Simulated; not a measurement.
# BaF2 (Fm-3m): optical spectrum from a Python script

Computed with an electronic-structure code, driven from Python. Level of theory: DFT LDA, plane waves, PAW.

## Step 1: The structure

Symmetry: Fm-3m, No. 225, cubic system. The conventional cell has a = 6.200 Å, b = 6.200 Å, c = 6.200 Å, α = 90.00°, β = 90.00°, γ = 90.00°. Ba (site symmetry m-3m) is surrounded by 8 F at 2.68 Å. F (site symmetry -43m) has 4 Ba at 2.68 Å as nearest neighbours.

No structure file is read: the coordinates are typed or built in the script.

## Step 2: The script

baf2.py

```python
"""Independent-particle optical spectrum of BaF2."""

import warnings

import dft as az
import numpy as np


def main() -> None:
    warnings.simplefilter("ignore", az.DeckWarning)

    system = (
        az.Lattice.fcc(6.2001)
        .space_group(225)
        .atom("Ba", (0.0, 0.0, 0.0))
        .atom("F", (0.25, 0.75, 0.75))
        .primitive()
    )

    base = (
        system.calculation()
        .functional("lda")
        .pseudopotentials("paw")
        .kpoints(6, 6, 6)
        .occupations("fixed")
        .optics(energy_step=0.05, nscf_kmesh=(7, 7, 7), scissors=1.5, spectra_wanted_up_to=10)
    )
    outcome = base.run()
    spectra = outcome.optics()
    energy, filling = np.asarray(spectra.photon_energy_ev), spectra.band_filling
    gapped = filling.kind == "insulating"
    eps1 = np.asarray(filling.eps1 if gapped else filling.eps1_interband)[:3].mean(axis=0)
    eps2 = np.asarray(filling.eps2 if gapped else filling.eps2_interband)[:3].mean(axis=0)
    print("filling:", filling.kind, "- valid up to", round(spectra.valid_up_to_ev, 2), "eV,", spectra.n_bands, "bands")
    top = min(8, spectra.valid_up_to_ev)
    # mean of xx, yy and zz; between bands only where the bands are partly filled
    print("E (eV)    eps1      eps2")
    for e in np.arange(0.5, top + 0.01, 0.5):
        print(f"{e:5.1f} {np.interp(e, energy, eps1):9.3f} {np.interp(e, energy, eps2):9.3f}")
    if gapped:
        print("eps_inf, bands beyond those summed included:", np.round(filling.eps_inf[:3], 3))
    print("f-sum electrons:", np.round(filling.get("f_sum_n_eff"), 3))


if __name__ == "__main__":
    main()
```

## Step 3: The calls as engine input

The package turns the script's settings into the engine's input:

```yaml
crystal:
  lattice:
    bravais: fcc
    a: 6.2001
  space_group: 225
  atoms:
    - { symbol: Ba, position: [0.0, 0.0, 0.0] }
    - { symbol: F, position: [0.25, 0.75, 0.75] }
  reduce_to_primitive: true
kpoints:
  mp_grid:
    grid: [6, 6, 6]
hamiltonian:
  xc: lda
  pseudopotentials:
    kind: paw
scf:
  occupations:
    method: fixed
output:
  optics:
    de: 0.05
    scissors: 1.5
    nscf_kmesh:
      grid: [7, 7, 7]
    bands:
      spectra_wanted_up_to: 10.0
```

## Step 4: Launch

The run is started by

```sh
$ python baf2.py
```

What time and memory should one allow on 1 thread of Intel Xeon Platinum 8175M at 2.50GHz (Skylake/Cascade Lake), shared host?

About 38 s, with a peak of 0.56 GiB.
